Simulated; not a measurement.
Relaxation path: InSb (wurtzite type)

DFT, PBE, PAW with the program's default frozen-core files, scalar-relativistic; a Γ-centred 8×8×5 k mesh, Fermi–Dirac smearing of 0.08 eV, no spin polarisation. The run relaxes cell and atoms at a target pressure of -0.018 GPa.

Command: `dft run input.yaml --threads 1 --pin off --max-ram 3584MiB --backend cpu --events-out ev --progress --plain --runs-dir out` It took 79 s on 1 thread of Arm Neoverse V1 (shared host), peak memory 0.43 GiB.

PAW: frozen-core files, cutoff 420 eV; forces are relaxed below 0.005 eV/Å.

Each step lists its enthalpy F + pV a cell above the last geometry, the pressure, the cell vectors (Å), and Cartesian positions (Å) with forces (eV/Å).

The first step:

```
step 1  dH = 37.24 meV  P = 1.87 GPa
  cell 4.6243 0.0000 0.0000  -2.3121 4.0047 0.0000  0.0000 0.0000 7.5376
  In 0.0000 2.6698 0.0000   0.0000 0.0000 0.0164
  In 2.3121 1.3349 3.7688   0.0000 0.0000 0.0164
  Sb 0.0000 2.6698 2.8341   0.0000 0.0000 -0.0164
  Sb 2.3121 1.3349 6.6029   0.0000 0.0000 -0.0164
```

Spin–orbit coupling is left out, which matters for the heavy atoms.

Q: Where does the relaxation end, and by which steps?

A: After 4 geometries, with conventional a, b, c = 4.682, 4.682, 7.701 Å, at 36.549 Å³/atom (+4.73 % against the start) in space group P6_3mc, with a shortest distance of 2.871 Å. The further steps:
```
step 2  dH = 13.85 meV  P = -0.96 GPa
  cell 4.7179 0.0000 0.0000  -2.3590 4.0859 0.0000  0.0000 0.0000 7.7953
  In 0.0000 2.7239 0.0127   0.0000 0.0000 -0.0447
  In 2.3590 1.3620 3.9104   0.0000 0.0000 -0.0447
  Sb 0.0000 2.7239 2.9183   0.0000 0.0000 0.0448
  Sb 2.3590 1.3620 6.8160   0.0000 0.0000 0.0448
step 3  dH = 0.19 meV  P = -0.11 GPa
  cell 4.6867 0.0000 0.0000  -2.3433 4.0588 0.0000  0.0000 0.0000 7.7046
  In 0.0000 2.7058 0.0056   0.0000 0.0000 0.0066
  In 2.3433 1.3529 3.8580   0.0000 0.0000 0.0066
  Sb 0.0000 2.7058 2.8913   0.0000 0.0000 -0.0066
  Sb 2.3433 1.3529 6.7436   0.0000 0.0000 -0.0066
step 4  dH = 0.00 meV  P = -0.02 GPa
  cell 4.6820 0.0000 0.0000  -2.3410 4.0547 0.0000  0.0000 0.0000 7.7008
  In 0.0000 2.7031 0.0065   0.0000 0.0000 0.0003
  In 2.3410 1.3516 3.8570   0.0000 0.0000 0.0003
  Sb 0.0000 2.7031 2.8890   0.0000 0.0000 -0.0003
  Sb 2.3410 1.3516 6.7394   0.0000 0.0000 -0.0003
step 5  dH = -1.18 meV  P = -0.03 GPa  (same geometry on a basis chosen anew; earlier energies don't compare to the last digit)
  cell 4.6820 0.0000 0.0000  -2.3410 4.0547 0.0000  0.0000 0.0000 7.7008
  In 0.0000 2.7031 0.0065   0.0000 0.0000 0.0003
  In 2.3410 1.3516 3.8570   0.0000 0.0000 0.0003
  Sb 0.0000 2.7031 2.8890   0.0000 0.0000 -0.0003
  Sb 2.3410 1.3516 6.7394   0.0000 0.0000 -0.0003
```
